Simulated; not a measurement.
Computed with DFT PBE, scalar-relativistic, plane waves, PAW, and for the lanthanide a 4f-in-core norm-conserving potential. Settings: cutoff 660 eV, Γ-centred meshes spaced at most about 0.3 Å⁻¹, and about 0.25 Å⁻¹ or finer for metals (2π included), Gaussian smearing. No spin polarisation.

Each guess is relaxed in cell and atoms at zero pressure, on a coarse mesh first where it starts far from rest and then on a converged one. The steps can't lower the symmetry of the start, but it can rise. Energies are static (0 K, no zero-point motion).

Two unrelaxed guesses for Pr₃Br₂:

A.

Space group Pm-3m (No. 221). a = 5.412 Å, b = 5.412 Å, c = 5.412 Å, α = 90.00°, β = 90.00°, γ = 90.00°
```json
{"atom": "Pr", "site": "3d", "symmetry": "4/mm.m", "x": "0.5000", "y": "0.0000", "z": "0.0000"}
{"atom": "Br", "site": "1b", "symmetry": "m-3m", "x": "0.5000", "y": "0.5000", "z": "0.5000"}
{"atom": "Br", "site": "1a", "symmetry": "m-3m", "x": "0.0000", "y": "0.0000", "z": "0.0000"}
```

B.

Space group P-3m1 (No. 164). a = 5.372 Å, b = 5.372 Å, c = 8.429 Å, α = 90.00°, β = 90.00°, γ = 120.00°
```
atom  site  symmetry       x       y       z
  Pr    2d       3m. 0.3333  0.6667  0.1454
  Pr    1b      -3m. 0.0000  0.0000  0.5000
  Br    2d       3m. 0.6667  0.3333  0.2519
```

**Question.** Which guess leads to the lower structure, and by how much?

**Answer.** B ends lower, by 0.76 eV/atom. A: Pm-3m at 31.7 Å³/atom → Pm-3m at 36.2 Å³/atom; B: P-3m1 at 42.1 Å³/atom → P-3m1 at 30.7 Å³/atom. Counting Br atoms around Pr (those within 1.25 times the shortest such distance or 1.15 times the sum of covalent radii, 1.27 where that leaves under three; a plus sign parts nearer from farther groups; a slash parts the counts of unlike sites), the end of A has Pr 2+4 and the end of B has Pr 3/6. End of A. Conventional cell: a = 5.656 Å. Pr has 2 Br at 2.83 Å, 4 Br at 4.00 Å and 8 Pr at 4.00 Å; Br on its first site has 12 Pr at 4.00 Å; around Br on its second site lie 6 Pr at 2.83 Å. End of B. Conventional cell: a = 3.755 Å, c = 12.587 Å. Around Pr on a site of symmetry 3m lie 3 Br at 3.34 Å and 9 Pr at 3.62–3.76 Å; Pr on a site of symmetry -3m is surrounded by 6 Br at 3.16 Å and 6 Pr at 3.76 Å; Br is surrounded by 6 Pr at 3.16–3.34 Å and 6 Br at 3.76 Å.

Cells without such a test can be saddle points. Shaken at random and relaxed again, the end of B came back. In P-3m1, Pm-3m an odd number of valence electrons (the lanthanide is held trivalent, its 4f shell in the core) allows no gap without spin; another valence of the lanthanide, a larger cell or a magnetic state could open one.

The lanthanide is trivalent by construction, without f bands, f moments or other valences.
